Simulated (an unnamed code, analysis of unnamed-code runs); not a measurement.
# An added hole started on F in NaCrF4 (P2_1/c)

Aim: the energy barrier that a trapped hole meets when it moves from one F atom to another one nearby in NaCrF4 (P2_1/c). The model is a cell of 48 host atoms.

Main program and level: unnamed code; plane-wave PAW DFT, PBEsol+U; relaxation of all atoms of a supercell at fixed charge in a uniform background; PAW set soft_1.

## Step 1: Set-up

The cell holds 48 atoms: 8 Na, 8 Cr and 32 F. Cell: a = 9.119 Å, b = 9.713 Å, c = 9.473 Å, α = 56.7°, β = 78.4°, γ = 60.3°. It derives from NaCrF4 (space group P2_1/c). Nearest the centre at fractional (0.541, 0.247, 0.518): F23 at 1.30 Å, F34 at 1.30 Å, Cr10 at 1.39 Å, Na2 at 1.99 Å, F43 at 2.39 Å, F32 at 2.39 Å, F41 at 3.01 Å, F42 at 3.09 Å.

Hubbard terms: Cr d 5.0 eV, F p 7.0 eV. They were chosen, not fitted, to curb self-interaction in the shells named, the trial site's among them. The two sites are F34 and F23. The cell's shortest repeat is 9.1 Å. The host's moments were started antiferromagnetic in the unit cell, high spin.

## Step 2: The cell without the carrier

The neutral cell is relaxed first, from small random displacements, so that bond lengths and moments with the carrier can be set beside those of a relaxed cell without it.

Input file neutral.relax/input.yaml:

```yaml
crystal:
  lattice:
    - [-1.38301306, 5.32433628, 7.27320728]
    - [6.45199145, 0.0, 7.25991525]
    - [7.83500451, 5.32433628, -0.01329203]
  atoms:
    - { symbol: Na, position: [0.012868, 0.873786, 0.766097] }
    - { symbol: Na, position: [0.512868, 0.373786, 0.266097] }
    - { symbol: Na, position: [0.266097, 0.347249, 0.012868] }
    - { symbol: Na, position: [0.766097, 0.847249, 0.512868] }
    - { symbol: Na, position: [0.487132, 0.626214, 0.733903] }
    - { symbol: Na, position: [0.987132, 0.126214, 0.233903] }
    - { symbol: Na, position: [0.233903, 0.152751, 0.487132] }
    - { symbol: Na, position: [0.733903, 0.652751, 0.987132] }
    - { symbol: Cr, position: [0.063562, 0.638176, 0.194139], spin: 3.0 }
    - { symbol: Cr, position: [0.563562, 0.138176, 0.694139], spin: 3.0 }
    - { symbol: Cr, position: [0.194139, 0.604123, 0.563562], spin: 3.0 }
    - { symbol: Cr, position: [0.694139, 0.104123, 0.063562], spin: 3.0 }
    - { symbol: Cr, position: [0.436438, 0.861824, 0.305861], spin: -3.0 }
    - { symbol: Cr, position: [0.936438, 0.361824, 0.805861], spin: -3.0 }
    - { symbol: Cr, position: [0.305861, 0.895877, 0.936438], spin: -3.0 }
    - { symbol: Cr, position: [0.805861, 0.395877, 0.436438], spin: -3.0 }
    - { symbol: F, position: [0.475657, 0.649199, 0.047171] }
    - { symbol: F, position: [0.975657, 0.149199, 0.547171] }
    - { symbol: F, position: [0.047171, 0.327973, 0.975657] }
    - { symbol: F, position: [0.547171, 0.827973, 0.475657] }
    - { symbol: F, position: [0.024343, 0.850801, 0.452829] }
    - { symbol: F, position: [0.524343, 0.350801, 0.952829] }
    - { symbol: F, position: [0.452829, 0.172027, 0.524343] }
    - { symbol: F, position: [0.952829, 0.672027, 0.024343] }
    - { symbol: F, position: [0.304846, 0.882709, 0.745627] }
    - { symbol: F, position: [0.804846, 0.382709, 0.245627] }
    - { symbol: F, position: [0.245627, 0.066818, 0.304846] }
    - { symbol: F, position: [0.745627, 0.566818, 0.804846] }
    - { symbol: F, position: [0.195154, 0.617291, 0.754373] }
    - { symbol: F, position: [0.695154, 0.117291, 0.254373] }
    - { symbol: F, position: [0.254373, 0.433182, 0.195154] }
    - { symbol: F, position: [0.754373, 0.933182, 0.695154] }
    - { symbol: F, position: [0.128762, 0.821849, 0.010663] }
    - { symbol: F, position: [0.628762, 0.321849, 0.510663] }
    - { symbol: F, position: [0.010663, 0.538726, 0.628762] }
    - { symbol: F, position: [0.510663, 0.038726, 0.128762] }
    - { symbol: F, position: [0.371238, 0.678151, 0.489337] }
    - { symbol: F, position: [0.871238, 0.178151, 0.989337] }
    - { symbol: F, position: [0.489337, 0.961274, 0.871238] }
    - { symbol: F, position: [0.989337, 0.461274, 0.371238] }
    - { symbol: F, position: [0.203096, 0.59216, 0.363232] }
    - { symbol: F, position: [0.703096, 0.09216, 0.863232] }
    - { symbol: F, position: [0.363232, 0.341513, 0.703096] }
    - { symbol: F, position: [0.863232, 0.841513, 0.203096] }
    - { symbol: F, position: [0.296904, 0.90784, 0.136768] }
    - { symbol: F, position: [0.796904, 0.40784, 0.636768] }
    - { symbol: F, position: [0.136768, 0.158487, 0.796904] }
    - { symbol: F, position: [0.636768, 0.658487, 0.296904] }
basis:
  ecutwfc: 420
  xc_grid: 2
hamiltonian:
  xc: pbesol
  hubbard:
    sites: [{ species: Cr, l: d, u_eff: 5.0 }, { species: F, l: p, u_eff: 7.0 }]
    projectors: ortho-atomic
  pseudopotentials: { kind: paw, paw: { folder: soft_1 }, xc_functional: pbe }
kpoints:
  mp_grid: { grid: [1, 1, 1] }
magnetization:
  spin_polarized: true
  initial_magnetization: 0
  spin_locking: { lock_magnetization: hard }
scf:
  occupations: { method: fermi_dirac, width: 0.01 }
  max_iter: 120
  lower_state_search: "off"
output:
  forces: true
relax:
  f_tol: 0.02
  max_steps: 70
  random_displacement: { amplitude: 0.04, seed: 9241 }
checkpoint:
  write: "../neutral.relax.run"
  compress: false
  write_wavefunctions: true
  write_every: 100000
```

Started as:

```bash
dft run input.yaml --threads 4 --pin off --max-ram 9420MiB --backend cpu --events-out ev --progress --plain --runs-dir out
```

Numbers of over 12 decimals in the logs are rounded to 6 here.

What it wrote:

```text
[... repeated set-up lines and file paths are left out, and long positions are rounded to six places ...]
Engine: dft, x86_64-unknown-linux-gnu
Pseudopotentials: kind: paw
Pseudopotential: Na, paw, valence charge 9, recommended cutoff 420 eV (normal), soft_1/Na.paw
Pseudopotential: Cr, paw, valence charge 14, recommended cutoff 420 eV (normal), soft_1/Cr.paw
Pseudopotential: F, paw, valence charge 7, recommended cutoff 420 eV (normal), soft_1/F.paw
Functional definition: PBEsol
  exchange = pbesol_x
  correlation = pbesol_c
Crystal: 48 atoms, lattice volume = 606.625 Å³
Basis set: ecut = 420 eV, 11847 PW (Γ), exchange–correlation on 128×144×128 points (8 copies of the dense FFT grid, shifted against one another)
Bands: 252, of which v1, the nominal top of the filled ones, is band 204 counted from 1 (203 counted from 0)
Symmetry: 1 space group operations
k-points: 1
Non-local potential: Na, projectors of the file, l = 0: 3, l = 1: 2, l = 2: 1
Non-local potential: Cr, projectors of the file, l = 0: 3, l = 1: 2, l = 2: 3, l = 3: 1
Non-local potential: F, projectors of the file, l = 0: 2, l = 1: 2, l = 2: 1
PAW form: soft (Blöchl's): semilocal exchange-correlation on the pseudo side does not see the compensation charge
PAW frozen core: Na, regenerated for the run's functional, and the local potential with it (the file was generated under x = pbe(κ = 0.804, μ = 0.219515), c = pbe(β = 0.066725))
PAW frozen core: Cr, regenerated for the run's functional, and the local potential with it (the file was generated under x = pbe(κ = 0.804, μ = 0.219515), c = pbe(β = 0.066725))
[...]
[... 8 atoms left out ...]
  atom  32  F     -0.00679435     0.00098727    -0.00060090
  [... 1 atom left out ...]
  atom  34  F     -0.00087455    -0.00038814     0.00055705
  [... 4 atoms left out ...]
  atom  39  F     -0.00127320     0.00136111     0.00007740
  [... 1 atom left out ...]
  atom  41  F     -0.00006680     0.00022393     0.00124689
  atom  42  F     -0.00114488     0.00027361     0.00161138
  atom  43  F      0.00062435     0.00090615    -0.00119732
  [... 5 atoms left out ...]
  max |Σ_I F_I| component: 2.23e-5 eV/Å
--- Band table (eV) ---
  k-point 0 ↑: bands = ["-70.9423", "-70.9398", "-70.9396", "-70.9378", [... 244 left out ...] "14.3637", "14.5740", "15.1850", "15.1853"]
  k-point 0 ↓: bands = ["-70.9423", "-70.9399", "-70.9397", "-70.9379", [... 244 left out ...] "14.3637", "14.5740", "15.1848", "15.1850"]
Occupation matrices written to <dir>
--- Relaxed structure (5 steps of the walk, 5 accepted, 0 SCFs on fresh bases) ---
  F+E_penalty+E_count = -64203.00183517 eV   max|allowed force component| = 1.272e-2 eV/Å
  atoms:
    - { symbol: Na, position: [0.012830, 0.871019, 0.763122] }
    - { symbol: Na, position: [0.512727, 0.371106, 0.263125] }
    [... 7 atoms left out ...]
    - { symbol: Cr, position: [0.562879, 0.138054, 0.692746] }
    [... 5 atoms left out ...]
    - { symbol: Cr, position: [0.807083, 0.393857, 0.437009] }
    [... 6 atoms left out ...]
    - { symbol: F, position: [0.450799, 0.172774, 0.522158] }
    [... 8 atoms left out ...]
    - { symbol: F, position: [0.755339, 0.933584, 0.694203] }
    [... 1 atom left out ...]
    - { symbol: F, position: [0.630895, 0.319023, 0.510962] }
    [... 4 atoms left out ...]
    - { symbol: F, position: [0.488857, 0.961064, 0.868931] }
    [... 1 atom left out ...]
    - { symbol: F, position: [0.195110, 0.597351, 0.363056] }
    - { symbol: F, position: [0.695075, 0.097330, 0.863045] }
    - { symbol: F, position: [0.362106, 0.344797, 0.695965] }
    [... 5 atoms left out ...]
[key lines of the parts left out:]
SCF converged after 8 iterations
Magnetization: 0.0000 μB (204.0000 up, 204.0000 down)
Free energy (F): -64203.001835 eV
Fermi energy:    2.598546 (↑ 2.598611, ↓ 2.598480) eV
```

Wall time 25 s (4 threads of Intel Xeon Platinum 8488C (Sapphire Rapids), shared host); peak memory 1.3 GiB.

The largest displacement from an ideal site is 0.061 Å.

(Continued in part 2 of 2.)

[Logs are printed without paths, hosts, clocks, repeated set-up lines and the standing remarks that a program may print on its own settings, such as how far it seeks lower states.]

[Hosts, paths, dates, database ids (printed as entryN), source tags and the programs' standing remarks are cut or masked in the printed files.]
